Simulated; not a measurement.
# YScO3: the band gap up the ladder of functionals

The task here is to estimate one member of a computed series from the others.

Code: an electronic-structure code. PAW datasets, plane waves. Simulation only: spin-unpolarised, and no claim that this is the phase found in nature.

## The structure to begin with

The cell was relaxed beforehand with r2SCAN.

The symmetry is P2_1/m (No. 11, monoclinic); a = 5.881 Å, b = 3.815 Å, c = 5.945 Å, β = 98.8° in the conventional setting, 13.18 Å³ an atom. Around Y lie 7 O at 2.27–2.47 Å; around O lie 1 Sc at 2.00 Å and 3 Y at 2.30–2.35 Å; around O lie 1 Sc at 2.10 Å and 3 Y at 2.27–2.47 Å; around Sc lie 5 O at 2.00–2.12 Å; around O lie 3 Sc at 2.03–2.12 Å and 1 Y at 2.31 Å.

Coordinates:

```
Y O Sc
1.0
     5.92940    0.00000    0.42418
     0.00000    3.81529    0.00000
     0.48124    0.00000    5.86171
Y O Sc
2 6 2
Direct
  0.75219 0.75000 0.05476
  0.24781 0.25000 0.94524
  0.35247 0.75000 0.12228
  0.64753 0.25000 0.87772
  0.06486 0.75000 0.78093
  0.35451 0.25000 0.55135
  0.64549 0.75000 0.44865
  0.93514 0.25000 0.21907
  0.71308 0.25000 0.53381
  0.28692 0.75000 0.46619
```

Set-up of the first run:

Input file input.yaml:

```yaml
crystal:
  lattice:
    - [5.929401375, 0.0, 0.4241776147]
    - [0.0, 3.8152880756, 0.0]
    - [0.4812426744, 0.0, 5.861711426]
  atoms:
    - { symbol: "Y", position: [0.7521878258, 0.75, 0.0547610646] }
    - { symbol: "Y", position: [0.2478121742, 0.25, 0.9452389354] }
    - { symbol: O, position: [0.3524743434, 0.75, 0.1222846492] }
    - { symbol: O, position: [0.6475256566, 0.25, 0.8777153508] }
    - { symbol: O, position: [0.0648644571, 0.75, 0.78093488] }
    - { symbol: Sc, position: [0.7130781634, 0.25, 0.5338128663] }
    - { symbol: Sc, position: [0.2869218366, 0.75, 0.4661871337] }
    - { symbol: O, position: [0.3545059538, 0.25, 0.5513491951] }
    - { symbol: O, position: [0.6454940462, 0.75, 0.4486508049] }
    - { symbol: O, position: [-0.0648644571, 0.25, 0.21906512] }
kpoints:
  mp_grid: { grid: [4, 6, 4] }
  band_path:
    path:
      - [0.0, 0.0, 0.0]
      - [4.276025928806e-18, 0.5, -1.701400527989e-34]
      - [0.5, 0.5, -1.009734690465e-17]
      - [0.5, 1.757861422868e-18, -3.623911586131e-18]
      - [0.0, 0.0, 0.0]
      - [0.5, 2.93311910511e-18, 0.5]
      - [0.5, 0.5, 0.5]
      - [4.276025928806e-18, 0.5, -1.701400527989e-34]
      - [-1.303695952813e-17, 0.5, 0.5]
      - [-1.745439658572e-17, 1.175257682242e-18, 0.5]
      - [0.0, 0.0, 0.0]
    npoints: 10
hamiltonian:
  xc: pbe
scf:
  occupations: { method: fermi_dirac, width: 0.02 }
  n_extra_bands: 6
output:
  forces: true
  stress: true
  eigenvalues: true
```

Run with:

```
dft run input.yaml --threads 4 --pin off --max-ram 6451MiB --backend cpu --events-out ev --progress --plain --runs-dir out
```

Among the steps run: PBE band path; r2SCAN; Single point with HSE06; Single point with PBE+SOC; PBE0 at the same geometry.

One table of the session follows, with a row left open; its other results are not shown here.

| level | gap (eV) |
| --- | --- |
| PBE | 4.21 |
| r2SCAN | ? |
| HSE06 | 5.69 |
| PBE+SOC | 4.21 |
| PBE0 | 6.42 |

Estimate the missing values for r2SCAN.

As computed: gap (eV): 4.72. In the column «gap (eV)» it lies between PBE+SOC (4.21) and HSE06 (5.69).

Meshes: PBE 4×6×4, r2SCAN 4×6×4, HSE06 4×4×4, PBE+SOC 4×6×4, PBE0 4×4×4

What this shows: The gap runs from 4.21 eV (PBE+SOC) to 6.42 eV (PBE0). Against HSE06, PBE is short by 1.48 eV, at 74 % of it, and r2SCAN 83 %. PBE0 lies 0.73 eV above HSE06, which differs from it by screening the long-range exchange.

To keep in mind: Warnings in the runs' records: stress scf threshold loose, stress exchange threshold loose.

Cost: 5 timed runs behind this (inputs of 10 atoms) took 7.8 s to 2.9 min of wall time each (median 44 s), on 4 threads of Arm Neoverse V2. Of these: PBE band structure, 7.8 s; r2SCAN single point, 13 s; PBE0 single point, 2.9 min; HSE06 single point, 2.9 min. The times give a sense of scale, and aren't a controlled comparison. The hosts were shared, so the times are rough. The program was a development build.
